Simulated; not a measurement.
# Pt: what a guessed cell relaxes into

Where does this trial cell of Pt go when cell and atoms are let free?

Program: an electronic-structure code. Level of theory: DFT PBE, scalar-relativistic, plane waves, PAW. These are calculated values, not measurements.

## 1. The system as given

Symmetry: P4/mmm, No. 123, tetragonal system. The conventional cell has a = 2.652 Å, b = 2.652 Å, c = 14.000 Å, α = 90.00°, β = 90.00°, γ = 90.00°. Pt (site symmetry 4/mmm) is surrounded by 4 Pt at 2.65 Å.

Coordinates:

```
CELL_PARAMETERS angstrom
2.65163 0.00000 0.00000
0.00000 2.65163 0.00000
0.00000 0.00000 14.00000
ATOMIC_POSITIONS crystal
Pt 0.00000 0.00000 0.50000
```

Recipe of the guess: random sheet by layer group and Wyckoff sites. Lengths come from tabulated atomic sizes and are only a guess.

Only a and b are periodic; c spans vacuum, so the box's volume, pressure and space group aren't properties of the sheet.

## 2. Probe: one point on a coarse mesh

File input.yaml:

```yaml
crystal:
  lattice:
    - [2.651626, 0.0, 0.0]
    - [0.0, 2.651626, 0.0]
    - [0.0, 0.0, 14.0]
  atoms:
    - { symbol: Pt, position: [0.0, 0.0, 0.5] }
  periodic: [true, true, false]
basis:
  ecutwfc: 420
kpoints:
  mp_grid: { grid: [6, 6, 1] }
hamiltonian:
  xc: pbe
scf:
  occupations: { method: gaussian, width: 0.1 }
  lower_state_search: "off"
output:
  forces: true
  stress: true
  eigenvalues: true
```

Started as:

```
dft run input.yaml --threads 1 --pin off --max-ram 2048MiB --backend cpu --events-out ev --progress --plain --runs-dir out
```

Log, cut to the lines that bear on the results:

```text
[...]
SCF converged after 7 iterations
Free energy (F): -12521.414711 eV
[...]
E sigma→0 (E₀):  -12521.401833 eV
Entropy (-TS):   -0.025757 eV (-25.757 meV/atom)
Fermi energy:    -6.231585 eV
[...]
--- Forces (eV/Å), atoms counted from 1 ---
  atom   1  Pt    -0.00000000     0.00000000     0.00000000
[...]
--- 2D stress c σ (N/m, compression-positive) ---
       -6.287220       0.000000       0.000000
        0.000000      -6.287220       0.000000
        0.000000       0.000000       0.000000
  P = ½ c Tr σ = -6.2872 N/m
--- Band table (eV; the first three rows and the last of 10) ---
  k-point 0: bands = ["-103.6980", "-57.8786", "-57.8786", "-57.5633", "-12.3084", "-11.0236", "-8.0303", "-6.3141", "-6.3141", "-5.6087", "-4.0831", "-0.2570", "0.1478"]
[...]
```

Run time: 1.9 s. Hardware: 1 thread of Arm Neoverse V1, shared host; peak memory 0.31 GiB.

Read-out: largest force 0.00 eV/Å, gap on this mesh none (metal). A cheap, loose relaxation comes first.

## 3. Coarse relaxation

Changes to input.yaml since step 2:

```diff
@@ -21 +21,6 @@
   eigenvalues: true
+relax:
+  adjacent_minimum: "off"
+  f_tol: 0.04
+  max_steps: 70
+  cell: { stress_2d_tol: 0.16 }
```

Started as:

```
dft run input.yaml --threads 1 --pin off --max-ram 2048MiB --backend cpu --events-out ev --progress --plain --runs-dir out
```

Log:

```text
Warning: crystal.periodic: the lattice vector that does not repeat stood 0.000° off the slab's normal, 14.000 Å along it as the deck builds it. The run solves the slab on a vector along the normal, 23.800 Å long, with every atom where it was (on the deck's vector they left 14.00 Å outside them, and the widest stretch free of ions among them is 0.00 Å). A fractional position that the run reports is one of the run's cell, which starts as this one, and not of the deck's: it goes into a deck with that cell's vectors. The slab on that cell runs as it stands in a deck that lists each atom with its symbol and moment, types crystal.periodic and leaves out crystal.checkpoint, crystal.saddle_side, crystal.structure_sha256, crystal.space_group, crystal.setting, crystal.reduce_to_primitive, crystal.supercell, crystal.defects and each atom's wyckoff. Where those keys changed the vectors of the plane, lay the indices of each lattice_plane and lattice_line anew on these rows. Along the normal they count this vector already. An outside_sphere can name other atoms there (type this run's as sites). In the order of the run's atom list the slab is: crystal.lattice: [[2.651626, 0.0, 0.0], [0.0, 2.651626, 0.0], [0.0, 0.0, 23.8]]; position: [0.0, 0.0, 0.2941176470588235];
Warning: RAYON_NUM_THREADS=1 ignored (pool sized by the plan → 1); use --threads N
crystal.periodic: the lattice vector that does not repeat stood 0.000° off the slab's normal, 14.000 Å along it as the deck builds it. The run solves the slab on a vector along the normal, 23.800 Å long, with every atom where it was (on the deck's vector they left 14.00 Å outside them, and the widest stretch free of ions among them is 0.00 Å). A fractional position that the run reports is one of the run's cell, which starts as this one, and not of the deck's: it goes into a deck with that cell's vectors. The slab on that cell runs as it stands in a deck that lists each atom with its symbol and moment, types crystal.periodic and leaves out crystal.checkpoint, crystal.saddle_side, crystal.structure_sha256, crystal.space_group, crystal.setting, crystal.reduce_to_primitive, crystal.supercell, crystal.defects and each atom's wyckoff. Where those keys changed the vectors of the plane, lay the indices of each lattice_plane and lattice_line anew on these rows. Along the normal they count this vector already. An outside_sphere can name other atoms there (type this run's as sites). In the order of the run's atom list the slab is: crystal.lattice: [[2.651626, 0.0, 0.0], [0.0, 2.651626, 0.0], [0.0, 0.0, 23.8]]; position: [0.0, 0.0, 0.2941176470588235];
Engine: dft, aarch64-unknown-linux-gnu
Pseudopotentials: kind: paw
Pseudopotential: Pt, paw, valence charge 18, recommended cutoff 420 eV (normal), Pt.paw
Functional definition: PBE
  parameter kappa = 0.804
  parameter beta = 0.06672455060314922
  exchange = pbe_x(kappa = kappa, mu = beta*pi^2/3)
  correlation = pbe_c(beta = beta)
Crystal: 1 atoms, lattice volume = 167.341 Å³
Basis set: ecut = 420 eV, 3283 PW (Γ), exchange–correlation on 36×36×320 points (8 copies of the dense FFT grid, shifted against one another)
Bands: 13, of which v1, the nominal top of the filled ones, is band 9 counted from 1 (8 counted from 0)
Symmetry: 16 space group operations
Space group: P4/mmm (ITA 123), of the structure as read, at distance tolerance 5.5e-5 Å
k-points: 10 of 36
Non-local potential: Pt, projectors of the file, l = 0: 3, l = 1: 2, l = 2: 2, l = 3: 1
PAW form: soft (Blöchl's): semilocal exchange-correlation on the pseudo side does not see the compensation charge
PAW one-centre angular grid: Pt, 590 points (default); XC on 64 Gauss nodes
Initial density: superposition of atomic densities (neutral atoms: chi_scale 0, normalization atom), corrected by the library's trained network
Initial wavefunctions: pseudopotential atomic-orbital guess
Functional: x = pbe(κ = 0.804, μ = 0.2195149727645171), c = pbe(β = 0.06672455060314922)
SCF iter   1: F=—  HF=-12521.415872 eV  |F-HF|=—  |Δ(HF+E_count)|=         —  Δρ=4.37e-3  dr2=1.78e-2  ethr=1.77e-3  ⟨swp⟩=9.6  Hψ=1101  notcnv=0
preconditioner: auto → LDOS  [metal: Δε(μ)=0.042 eV  Ē_g=8.363 eV  σ=0.100 eV  W_gap=0.23  n_scr=14 (ndim 8)  ℏωp=9.1 eV  f_vac=0.812  D(μ)=4.95/eV (n_scr^D=16)  β→1.0]
SCF iter   2: F=—  HF=-12521.420921 eV  |F-HF|=—  |Δ(HF+E_count)|=   5.05e-3  Δρ=5.72e-3  dr2=3.38e-2  ethr=9.88e-5  ⟨swp⟩=3.2  Hψ=393  notcnv=0  defer=1
SCF iter   3: F=—  HF=-12521.415032 eV  |F-HF|=—  |Δ(HF+E_count)|=   5.89e-3  Δρ=1.25e-3  dr2=1.59e-3  ethr=9.88e-5  ⟨swp⟩=3.2  Hψ=284  notcnv=0  defer=1
SCF iter   4: F=—  HF=-12521.414708 eV  |F-HF|=—  |Δ(HF+E_count)|=   3.24e-4  Δρ=2.10e-4  dr2=6.73e-5  ethr=8.86e-6  ⟨swp⟩=2.2  Hψ=194  notcnv=0  defer=1
SCF iter   5: F=—  HF=-12521.414707 eV  |F-HF|=—  |Δ(HF+E_count)|=   1.34e-6  Δρ=5.70e-5  dr2=4.29e-6  ethr=3.74e-7  ⟨swp⟩=3.3  Hψ=259  notcnv=0  defer=1
SCF iter   6: F=—  HF=-12521.414711 eV  |F-HF|=—  |Δ(HF+E_count)|=   4.17e-6  Δρ=6.93e-6  dr2=1.12e-7  ethr=2.39e-8  ⟨swp⟩=3.1  Hψ=232  notcnv=0  defer=1
iter 7 did not close the SCF: its close was put off until two iterations running show no level that it waits for move by more than its bar (scf_convergence_deferred on its scf_iter line)
SCF iter   7: F=-12521.414711 eV  HF=-12521.414711 eV  |F-HF|=7.33e-9  |Δ(HF+E_count)|=   1.65e-7  Δρ=1.75e-6  dr2=4.46e-9  ethr=5.56e-10  ⟨swp⟩=12.6  Hψ=815  notcnv=0
iter 8 did not close the SCF: its close was put off until two iterations running show no level that it waits for move by more than its bar (scf_convergence_deferred on its scf_iter line)
SCF iter   8: F=-12521.414711 eV  HF=-12521.414711 eV  |F-HF|=1.14e-9  |Δ(HF+E_count)|=   6.59e-9  Δρ=9.14e-7  dr2=1.34e-9  ethr=2.48e-11  ⟨swp⟩=3.4  Hψ=547  notcnv=0
SCF iter   9: F=-12521.414711 eV  HF=-12521.414711 eV  |F-HF|=3.17e-10  |Δ(HF+E_count)|=   1.56e-9  Δρ=2.31e-7  dr2=8.54e-11  ethr=7.43e-12  ⟨swp⟩=3.6  Hψ=496  notcnv=0
SCF 1 converged in 9 iterations: F = -12521.414711 eV  dr2 = 8.54e-11
relax step   1: F+E_penalty+E_count = -12521.41471133 eV  Δ(F+E_penalty+E_count) = +0.000e0 eV  max|allowed force component| = 0.000e0 eV/Å  Δτ_max = 0.0000 Å  P = -6.287 N/m  Ω = 167.341 Å³  fix = [c, alpha, beta]  reactions: c +0.000 N/m  (9 SCF iters, dr2 threshold 1.00e-7 eV, accepted)
Crystal: 1 atoms, lattice volume = 151.423 Å³
Basis set: ecut = 420 eV, 2951 PW (Γ), exchange–correlation on 36×36×320 points (8 copies of the dense FFT grid, shifted against one another)
Initial density: handed on by an earlier stage of this run
Initial wavefunctions: those handed on with the density
iter 1 solved again at ethr=1.20e-4 eV; its pass at ethr=3.10e-3 eV (dr2=2.17e-2 eV) is discarded
SCF iter   1: F=—  HF=-12521.565469 eV  |F-HF|=—  |Δ(HF+E_count)|=         —  Δρ=4.60e-3  dr2=2.21e-2  ethr=1.20e-4  ⟨swp⟩=2.2  Hψ=1223  notcnv=0
preconditioner: auto → LDOS  [metal: Δε(μ)=0.093 eV  Ē_g=9.112 eV  σ=0.100 eV  W_gap=0.48  n_scr=14 (ndim 8)  ℏωp=9.5 eV  f_vac=0.812  D(μ)=3.42/eV (n_scr^D=14)  β→1.0]
SCF iter   2: F=—  HF=-12521.564194 eV  |F-HF|=—  |Δ(HF+E_count)|=   1.27e-3  Δρ=4.43e-3  dr2=1.77e-2  ethr=1.20e-4  ⟨swp⟩=3.2  Hψ=283  notcnv=0
SCF iter   3: F=—  HF=-12521.561491 eV  |F-HF|=—  |Δ(HF+E_count)|=   2.70e-3  Δρ=1.25e-3  dr2=1.78e-3  ethr=9.85e-5  ⟨swp⟩=3.0  Hψ=273  notcnv=0
SCF iter   4: F=—  HF=-12521.561324 eV  |F-HF|=—  |Δ(HF+E_count)|=   1.67e-4  Δρ=3.44e-4  dr2=1.94e-4  ethr=9.88e-6  ⟨swp⟩=2.4  Hψ=212  notcnv=0
SCF iter   5: F=—  HF=-12521.561306 eV  |F-HF|=—  |Δ(HF+E_count)|=   1.79e-5  Δρ=6.80e-5  dr2=1.34e-5  ethr=1.08e-6  ⟨swp⟩=3.2  Hψ=226  notcnv=0
SCF iter   6: F=—  HF=-12521.561296 eV  |F-HF|=—  |Δ(HF+E_count)|=   1.06e-5  Δρ=2.83e-5  dr2=9.69e-7  ethr=7.44e-8  ⟨swp⟩=2.8  Hψ=249  notcnv=0
SCF iter   7: F=—  HF=-12521.561296 eV  |F-HF|=—  |Δ(HF+E_count)|=   6.97e-8  Δρ=1.34e-5  dr2=2.98e-7  ethr=5.38e-9  ⟨swp⟩=3.4  Hψ=273  notcnv=0
iter 8 did not close the SCF: its close was put off until two iterations running show no level that it waits for move by more than its bar (scf_convergence_deferred on its scf_iter line)
SCF iter   8: F=-12521.561296 eV  HF=-12521.561296 eV  |F-HF|=5.91e-8  |Δ(HF+E_count)|=   3.27e-8  Δρ=7.89e-6  dr2=7.90e-8  ethr=5.56e-10  ⟨swp⟩=11.8  Hψ=876  notcnv=0
SCF iter   9: F=-12521.561296 eV  HF=-12521.561296 eV  |F-HF|=9.33e-10  |Δ(HF+E_count)|=   1.45e-8  Δρ=3.70e-7  dr2=1.32e-10  ethr=4.39e-10  ⟨swp⟩=5.1  Hψ=655  notcnv=0
SCF 2 converged in 9 iterations: F = -12521.561296 eV  dr2 = 1.32e-10
relax step   2: F+E_penalty+E_count = -12521.56129580 eV  Δ(F+E_penalty+E_count) = -1.466e-1 eV  max|allowed force component| = 0.000e0 eV/Å  Δτ_max = 0.0000 Å  P = +0.307 N/m  Ω = 151.423 Å³  energy of the carried Pulay correction = +8.907e-4 eV  fix = [c, alpha, beta]  reactions: c +0.000 N/m  (9 SCF iters, dr2 threshold 1.00e-7 eV, accepted)
Crystal: 1 atoms, lattice volume = 152.112 Å³
Basis set: ecut = 420 eV, 2959 PW (Γ), exchange–correlation on 36×36×320 points (8 copies of the dense FFT grid, shifted against one another)
iter 1 solved again at ethr=1.21e-7 eV; its pass at ethr=3.10e-3 eV (dr2=2.17e-5 eV) is discarded
SCF iter   1: F=—  HF=-12521.561442 eV  |F-HF|=—  |Δ(HF+E_count)|=         —  Δρ=1.96e-4  dr2=3.12e-5  ethr=1.21e-7  ⟨swp⟩=5.2  Hψ=1090  notcnv=0
preconditioner: auto → LDOS  [metal: Δε(μ)=0.043 eV  Ē_g=9.162 eV  σ=0.100 eV  W_gap=0.24  n_scr=14 (ndim 8)  ℏωp=9.5 eV  f_vac=0.814  D(μ)=3.91/eV (n_scr^D=16)  β→1.0]
SCF iter   2: F=—  HF=-12521.561425 eV  |F-HF|=—  |Δ(HF+E_count)|=   1.70e-5  Δρ=1.89e-4  dr2=3.14e-5  ethr=1.21e-7  ⟨swp⟩=3.4  Hψ=260  notcnv=0
SCF iter   3: F=—  HF=-12521.561425 eV  |F-HF|=—  |Δ(HF+E_count)|=   6.04e-7  Δρ=7.55e-5  dr2=5.78e-6  ethr=1.21e-7  ⟨swp⟩=3.6  Hψ=273  notcnv=0
SCF iter   4: F=—  HF=-12521.561424 eV  |F-HF|=—  |Δ(HF+E_count)|=   9.50e-7  Δρ=2.14e-5  dr2=5.50e-7  ethr=3.21e-8  ⟨swp⟩=2.0  Hψ=167  notcnv=0
iter 5 did not close the SCF: its close was put off until two iterations running show no level that it waits for move by more than its bar (scf_convergence_deferred on its scf_iter line)
SCF iter   5: F=-12521.561424 eV  HF=-12521.561424 eV  |F-HF|=3.55e-8  |Δ(HF+E_count)|=   4.14e-8  Δρ=3.13e-6  dr2=8.33e-9  ethr=5.56e-10  ⟨swp⟩=9.9  Hψ=964  notcnv=0
SCF iter   6: F=-12521.561424 eV  HF=-12521.561424 eV  |F-HF|=1.43e-9  |Δ(HF+E_count)|=   3.52e-8  Δρ=1.20e-6  dr2=1.91e-9  ethr=4.63e-11  ⟨swp⟩=5.1  Hψ=617  notcnv=0
SCF 3 converged in 6 iterations: F = -12521.561424 eV  dr2 = 1.91e-9
relax step   3: F+E_penalty+E_count = -12521.56142393 eV  Δ(F+E_penalty+E_count) = -1.281e-4 eV  max|allowed force component| = 0.000e0 eV/Å  Δτ_max = 0.0000 Å  P = -0.118 N/m  Ω = 152.112 Å³  energy of the carried Pulay correction = +8.502e-4 eV  fix = [c, alpha, beta]  reactions: c +0.000 N/m  (6 SCF iters, dr2 threshold 1.00e-7 eV, accepted)
Initial wavefunctions: pseudopotential atomic-orbital guess (no wavefunctions were taken with the density)
iter 1 solved again at ethr=3.90e-7 eV; its pass at ethr=3.10e-3 eV (dr2=7.02e-5 eV) is discarded
SCF iter   1: F=—  HF=-12521.560345 eV  |F-HF|=—  |Δ(HF+E_count)|=         —  Δρ=1.30e-4  dr2=4.22e-6  ethr=3.90e-7  ⟨swp⟩=5.5  Hψ=1685  notcnv=0
preconditioner: auto → LDOS  [metal: Δε(μ)=0.045 eV  Ē_g=9.160 eV  σ=0.100 eV  W_gap=0.25  n_scr=14 (ndim 8)  ℏωp=9.5 eV  f_vac=0.813  D(μ)=3.90/eV (n_scr^D=16)  β→1.0]
SCF iter   2: F=—  HF=-12521.560333 eV  |F-HF|=—  |Δ(HF+E_count)|=   1.28e-5  Δρ=4.41e-5  dr2=1.71e-6  ethr=2.34e-8  ⟨swp⟩=2.5  Hψ=242  notcnv=0
SCF iter   3: F=—  HF=-12521.560324 eV  |F-HF|=—  |Δ(HF+E_count)|=   8.96e-6  Δρ=3.42e-5  dr2=1.11e-6  ethr=9.49e-9  ⟨swp⟩=3.8  Hψ=322  notcnv=0
SCF iter   4: F=—  HF=-12521.560324 eV  |F-HF|=—  |Δ(HF+E_count)|=   5.93e-8  Δρ=1.48e-5  dr2=2.32e-7  ethr=6.18e-9  ⟨swp⟩=1.3  Hψ=133  notcnv=0
SCF iter   5: F=—  HF=-12521.560324 eV  |F-HF|=—  |Δ(HF+E_count)|=   5.87e-9  Δρ=2.11e-6  dr2=2.41e-9  ethr=1.29e-9  ⟨swp⟩=3.2  Hψ=229  notcnv=0
SCF iter   6: F=—  HF=-12521.560324 eV  |F-HF|=—  |Δ(HF+E_count)|=   1.09e-9  Δρ=9.48e-7  dr2=1.02e-9  ethr=1.34e-11  ⟨swp⟩=3.8  Hψ=286  notcnv=0
SCF iter   7: F=-12521.560324 eV  HF=-12521.560324 eV  |F-HF|=2.31e-10  |Δ(HF+E_count)|=  6.17e-10  Δρ=1.76e-7  dr2=3.66e-11  ethr=1.00e-12  ⟨swp⟩=8.9  Hψ=903  notcnv=0
SCF 4 converged in 7 iterations: F = -12521.560324 eV  dr2 = 3.66e-11
relax step   4: F+E_penalty+E_count = -12521.56032367 eV  Δ(F+E_penalty+E_count) = +1.100e-3 eV  max|allowed force component| = 0.000e0 eV/Å  Δτ_max = 0.0000 Å  P = -0.109 N/m  Ω = 152.112 Å³  fix = [c, alpha, beta]  reactions: c +0.000 N/m  stress off target by 1.09e-1 N/m on what of the cell is left free  SCF on the basis re-selected at this cell (its energy is not comparable with the rows above)  (7 SCF iters)
basis re-selected at this cell: Δ(F+E_penalty+E_count) = +1.100e-3 eV, ΔP = +0.008 N/m vs the last step (what re-selecting the basis moved, of the pressure what is left beyond the Pulay correction that the steps carried, after the strain that the cell walked since its last selection, with what the two solves' SCF thresholds leave and, on support functions, any second-order correction that the steps lacked; it is no measure of the basis error at this ecutwfc). This SCF's stress stands 1.09e-1 N/m from its target on what of the cell is left free (relax.cell.stress_2d_tol is 1.60e-1 N/m) and its largest allowed force component is 0.00e0 eV/Å (relax.f_tol is 4.00e-2 eV/Å): within both
SCF converged after 7 iterations
Free energy (F): -12521.560324 eV
Harris-Foulkes:  -12521.560324 eV  (|F-HF|=2.31e-10)
Internal energy: -12521.540826 eV  (E = F + TS)
E sigma→0 (E₀):  -12521.550575 eV
Entropy (-TS):   -0.019497 eV (-19.497 meV/atom)
Fermi energy:    -6.126759 eV
--- Per-component energies (eV) ---
  E_band       = -643.593949
  E_kinetic    = 636.243434
  E_local      = -26489.899218  (includes V_loc(G=0)·N_el)
  E_nonlocal   = 200.655856
  E_hartree    = 12799.974745
  E_xc         = -260.113036
  E_vxc        = -300.408360  (∫ρ·V_xc dr)
  E_paw        = -9454.649936  (= ΣΔE_a)
  E_vpaw       = -290.135721  (= ΣTr[D̂ρ^β])
  E_aug_tail   = 0.000200  (compensation charges beyond the density's cutoff)
  E_ewald      = 10046.247129
  E_smearing   = -0.019497  (= −TS)
  E_closure    = -0.000000  (closes the sum)
  Σ components = -12521.560324   (vs F -12521.560324, Δ=0.00e0)
--- Forces (eV/Å), atoms counted from 1 ---
  atom   1  Pt     0.00000000     0.00000000     0.00000000
  max |Σ_I F_I| component: 2.16e-26 eV/Å
--- 2D stress c σ (N/m, compression-positive) ---
       -0.109170       0.000000       0.000000
        0.000000      -0.109170       0.000000
        0.000000       0.000000       0.000000
  P = ½ c Tr σ = -0.1092 N/m
--- Band table (eV; the first three rows and the last of 10) ---
  k-point 0: bands = ["-103.9818", "-58.0508", "-58.0508", "-57.8405", "-13.1911", "-11.9649", "-8.4636", "-6.2062", "-6.2062", "-5.2386", "-4.4036", "-0.2707", "0.1268"]
  k-point 1: bands = ["-103.9715", "-58.2185", "-58.0371", "-57.8241", "-12.4653", "-11.0426", "-8.1762", "-7.7101", "-6.1155", "-5.9530", "-2.9542", "0.3516", "0.8221"]
  k-point 2: bands = ["-103.9509", "-58.5454", "-58.0095", "-57.7911", "-11.7192", "-9.3785", "-7.6508", "-7.4229", "-7.1680", "-5.9291", "-0.6850", "2.2092", "2.8067"]
  k-point 9: bands = ["-103.8999", "-58.6315", "-58.6315", "-57.7115", "-11.9995", "-9.0907", "-9.0907", "-6.4137", "-3.3044", "1.6982", "1.6982", "6.3517", "6.7304"]
--- Relaxed structure (3 steps of the walk, 3 accepted, 1 SCFs on fresh bases) ---
  F+E_penalty+E_count = -12521.56032367 eV   max|allowed force component| = 0.000e0 eV/Å   (the final SCF, on the basis selected at the relaxed cell)
  cell:  # Å, volume = 152.1118 Å³
    - [2.5280924488790766, -4.6336396936045153e-35, 0.0]
    - [-4.6336396936045153e-35, 2.5280924488790766, 0.0]
    - [0.0, 0.0, 23.8]
  atoms:
    - { symbol: Pt, position: [0.0, 0.0, 0.2941176470588235] }
```

It took 9.4 s on 1 thread of Arm Neoverse V1, shared host; peak memory 0.33 GiB.

The steps of the relaxation:

```
step  energy from step 1 (eV/cell)  largest force component (eV/Å)  area (Å²)
   1                        0.0000                          0.0000      7.031
   2                       -0.1466                          0.0000      6.362
   3                       -0.1467                          0.0000      6.391
   4                       -0.1456                          0.0000      6.391
```

Step 1 is the start. The plane-wave basis is chosen anew at step 4, where the geometry repeats and the energy can jump. The program itself set the box along c to 23.8 Å, to cut off the images.

```
                                                 before            after
                                 a (Å)            2.652            2.528
                                 b (Å)            2.652            2.528
                                 γ (°)             90.0             90.0
                        area (Å²/atom)             7.03             6.39
thickness between outermost nuclei (Å)             0.00             0.00
                 shortest distance (Å)            2.652            2.528
                           layer group  p4/mmm (No. 61)  p4/mmm (No. 61)
```

[end of part 1 of 2]
